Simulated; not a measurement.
Method: DFT PBE, scalar-relativistic, plane waves, PAW. All cells share a 420 eV cutoff and Γ-centred k meshes spaced at most about 0.3 Å⁻¹ (about 0.25 or finer for metals, 2π included). No spin polarisation.

These are static total energies at zero pressure.

Problem. Which of these relaxed structures of In₂SnTe₃ is the lowest in energy?
A.

```xyz
6
Lattice="5.9234 0.0000 0.0000 0.0000 5.9234 0.0000 0.0000 0.0000 6.0484" Properties=species:S:1:pos:R:3 pbc="T T T"
In    0.0000    0.0000    0.0000
In    2.9617    2.9617    0.0000
Sn    2.9617    2.9617    3.0242
Te    0.0000    2.9617    0.0000
Te    2.9617    0.0000    0.0000
Te    0.0000    0.0000    3.0242
```

B.

```xyz
6
Lattice="4.4531 0.0000 0.0000 0.0000 4.4531 0.0000 0.0000 0.0000 10.5007" Properties=species:S:1:pos:R:3 pbc="T T T"
In    2.2265    2.2265    7.9157
In    0.0000    0.0000    2.5433
Sn    0.0000    0.0000    5.5928
Te    2.2265    0.0000    0.1432
Te    0.0000    2.2265    0.1432
Te    2.2265    2.2265    4.6633
```

Solution. B. The other, A, lies 118 meV/atom higher. Forms: B P4mm; A P4/mmm. Counting Te atoms around In and Sn (those within 1.25 times the shortest such distance or 1.15 times the sum of covalent radii; a plus sign parts nearer from farther groups; the shortest distance is added where it is long for a bond; a slash parts the counts of unlike sites): B has In 5/4+4, Sn 4 from 3.3 Å; A has In 4/6, Sn 12 from 4.2 Å. Both come from invented guesses. The lowest form computed isn't among them: it has space group P-4m2 (No. 115), 33.3 Å³/atom and lies 131 meV/atom below the best shown.

Spin–orbit coupling, which can matter for Te, is left out. Cells relaxed within their symmetry can be saddle points. Some types were kept out of the candidates beforehand, so the set may lack a known form.
